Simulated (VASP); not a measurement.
LiBr (strained rocksalt), PBE single-point calculation: VASP's output and the unnamed code's

POSCAR

```
Li Br
 1.0000000000000000
    -0.0684891261000000    2.7395650435999999    2.7395650435999999
     2.7395650435999999   -0.0684891261000000    2.7395650435999999
     2.7395650435999999    2.7395650435999999   -0.0684891261000000
 Li  Br
   1   1
Cartesian
  0.0000000000000000  0.0000000000000000  0.0000000000000000
  2.7053204805500002  2.7053204805500002  2.7053204805499997
```

VASP ran with the recommended PBE PAW datasets (10 valence electrons in the cell).

From OUTCAR

```
k-points           NKPTS =     65   k-points in BZ     NKDIM =     65   number of bands    NBANDS=     12

   NELECT =      10.0000    total number of electrons

   dimension x,y,z NGX =    30 NGY =   30 NGZ =   30
   dimension x,y,z NGXF=    60 NGYF=   60 NGZF=   60

  energy-cutoff  :      520.00
  volume of cell :       42.66
      direct lattice vectors                 reciprocal lattice vectors
    -0.068489126  2.739565044  2.739565044    -0.175805329  0.180313158  0.180313158
     2.739565044 -0.068489126  2.739565044     0.180313158 -0.175805329  0.180313158
     2.739565044  2.739565044 -0.068489126     0.180313158  0.180313158 -0.175805329

 k-points in reciprocal lattice and weights: KPOINTS created by Atomic Simulation Env
   0.00000000  0.00000000  0.00000000       0.002
   0.12500000  0.00000000  0.00000000       0.012
   0.25000000  0.00000000  0.00000000       0.012
   0.37500000 -0.00000000 -0.00000000       0.012
   0.50000000  0.00000000  0.00000000       0.006
   0.12500000  0.12500000  0.00000000       0.012
   0.25000000  0.12500000 -0.00000000       0.023
   0.37500000  0.12500000  0.00000000       0.023
   ...

 E-fermi :   0.7240

 k-point     1 :       0.0000    0.0000    0.0000
  band No.  band energies     occupation
      1     -44.3074      2.00000
      2     -13.2059      2.00000
      3       0.0742      2.00000
      4       0.0742      2.00000
      5       0.2870      2.00000
      6       4.9783      0.00000
      7      10.4349      0.00000
      8      10.4349      0.00000
      9      11.0266      0.00000
     10      12.2462      0.00000
     11      12.2462      0.00000
     12      12.3196      0.00000

 k-point     2 :       0.1250    0.0000    0.0000
  band No.  band energies     occupation
      1     -44.3072      2.00000
      2     -13.1482      2.00000
      3      -0.4609      2.00000
      4       0.0430      2.00000
      5       0.2217      2.00000
      6       5.4967      0.00000
      7       9.7864      0.00000
      8      10.3044      0.00000
      9      10.6449      0.00000
     10      11.3974      0.00000
     11      11.7243      0.00000
     12      12.6702      0.00000

 k-point     3 :       0.2500    0.0000    0.0000
  band No.  band energies     occupation
      1     -44.3069      2.00000
      2     -13.0026      2.00000
      3      -1.4966      2.00000
      4      -0.0277      2.00000
      5       0.1175      2.00000
      6       6.0509      0.00000
      7       9.2530      0.00000
      8       9.4815      0.00000
      9       9.7356      0.00000
     10      12.2066      0.00000
     11      12.7213      0.00000
     12      13.0795      0.00000

 k-point     4 :       0.3750   -0.0000   -0.0000
  band No.  band energies     occupation
      1     -44.3065      2.00000
      2     -12.8470      2.00000
      3      -2.3301      2.00000
      4      -0.0927      2.00000
      5       0.0236      2.00000
      6       5.9268      0.00000
      7       8.4588      0.00000
      8       8.7335      0.00000
      9      10.8477      0.00000
     10      13.5434      0.00000
     11      13.8455      0.00000
     12      14.4648      0.00000

 k-point     5 :       0.5000    0.0000    0.0000
  band No.  band energies     occupation
      1     -44.3064      2.00000
      2     -12.7792      2.00000
      3      -2.6417      2.00000
      4      -0.1180      2.00000
      5      -0.0132      2.00000
      6       5.7963      0.00000
      7       8.1842      0.00000
      8       8.4733      0.00000
      9      11.5736      0.00000
     10      14.1202      0.00000
     11      15.3818      0.00000
     12      15.6935      0.00000

 k-point     6 :       0.1250    0.1250    0.0000
  band No.  band energies     occupation
      1     -44.3071      2.00000
      2     -13.1256      2.00000
      3      -0.3841      2.00000
      4      -0.1168      2.00000
      5       0.0512      2.00000
      6       5.7596      0.00000
      7       9.6441      0.00000
      8       9.9158      0.00000
      9      10.5265      0.00000
     10      10.8174      0.00000
     11      13.1030      0.00000
     12      13.2696      0.00000

 k-point     7 :       0.2500    0.1250   -0.0000
  band No.  band energies     occupation
      1     -44.3069      2.00000
      2     -13.0057      2.00000
      3      -1.2185      2.00000
      4      -0.1946      2.00000
      5      -0.0908      2.00000
      6       6.5125      0.00000
      7       8.8527      0.00000
      8       9.1023      0.00000
      9      10.3492      0.00000
     10      11.2002      0.00000
     11      13.4584      0.00000
     12      13.8312      0.00000

 ...

  Total       -0.1319115     -0.1319115     -0.1319115      0.1177007      0.1177007      0.1177007
  in kB       -4.9537445     -4.9537445     -4.9537445      4.4200769      4.4200769      4.4200769
  external PRESSURE =      -4.9537445 kB  Pullay stress =       0.0000000 kB

 POSITION                                       TOTAL-FORCE (eV/Angst)
 -----------------------------------------------------------------------------------
      0.00000      0.00000      0.00000         0.000000      0.000000     -0.000000
      2.70532      2.70532      2.70532        -0.000000      0.000000      0.000000
 -----------------------------------------------------------------------------------
    total drift:                               -0.000000     -0.000000      0.000000

  FREE ENERGIE OF THE ION-ELECTRON SYSTEM (eV)
  ---------------------------------------------------
  free  energy   TOTEN  =        -6.6387395310 eV

  energy  without entropy=       -6.6387395310  energy(sigma->0) =       -6.63873953
```

Each program uses its own PAW datasets. VASP's cell holds 10 valence electrons and the unnamed code's 10. The unnamed code's stress includes a Pulay correction; VASP's doesn't.

Problem. What does the unnamed code give for the same cell and level of theory?

Solution. gap between bands v and c 4.68 eV; least direct gap 4.68 eV; pressure -0.5 GPa.

The unnamed code printed

```
SCF 1 converged in 6 iterations: F = -2990.953737 eV  dr2 = 4.05e-8
  greatest PAW one-centre occupation: 1.000 electrons in one spin orbital (limit 2), on the Li atom at site 0 (counted from 0), in its partial waves of l = 0
NSCF: frozen V_eff on 6 k-points
SCF converged after 6 iterations
Free energy (F): -2990.953737 eV
Harris-Foulkes:  -2990.953737 eV  (|F-HF|=2.91e-8)
Internal energy: -2990.953737 eV  (E = F + TS)
E sigma→0 (E₀):  -2990.953737 eV
Fermi energy:    4.316967 eV
--- Per-component energies (eV) ---
  E_band       = -103.923151
  E_kinetic    = 155.331640
  E_local      = -316.797891  (includes V_loc(G=0)·N_el)
  E_nonlocal   = 37.057535
  E_hartree    = 81.482297
  E_xc         = -275.809370
  E_vxc        = -118.135668  (∫ρ·V_xc dr)
  E_paw        = -2267.620729  (= ΣΔE_a)
  E_vpaw       = -24.341098  (= ΣTr[D̂ρ^β])
  E_aug_tail   = 0.000015  (compensation charges beyond the density's cutoff)
  E_ewald      = -404.597232
  E_smearing   = -0.000000  (= −TS)
  E_closure    = 0.000000  (closes the sum)
  Σ components = -2990.953737   (vs F -2990.953737, Δ=0.00e0)
--- Forces (eV/Å), atoms counted from 1 ---
  atom   1  Li    -0.00000000     0.00000000     0.00000000
  atom   2  Br    -0.00000000     0.00000000    -0.00000000
  max |Σ_I F_I| component: 4.23e-30 eV/Å
--- Stress (GPa, compression-positive) ---
       -0.467556       0.441918       0.441918
        0.441918      -0.467556       0.441918
        0.441918       0.441918      -0.467556
  P = ⅓ Tr σ = -0.4676 GPa (-4.676 kbar)
--- Band table (eV; the first three rows and the last of 65) ---
  k-point 0: bands = ["-42.6012", "-11.5207", "1.7605", "1.7605", "1.9733", "6.6545", "12.1331", "12.1331", "12.7270"]
  k-point 1: bands = ["-42.6010", "-11.4630", "1.2243", "1.7293", "1.9079", "7.1749", "11.4791", "11.9993", "12.3391"]
  k-point 2: bands = ["-42.6007", "-11.3174", "0.1874", "1.6585", "1.8037", "7.7349", "10.9450", "11.1731", "11.4225"]
  k-point 64: bands = ["-42.6002", "-11.0282", "-0.9064", "1.4680", "1.4680", "7.3018", "9.7043", "9.7043", "13.5335"]
```

Timing: the PBE single point behind this (2 atoms in its input) needed 27 s of wall time on one MPI rank of Intel Xeon Platinum 8488C. Command: `mpirun -np 1 vasp_std`. The host was shared, so the time is rough.
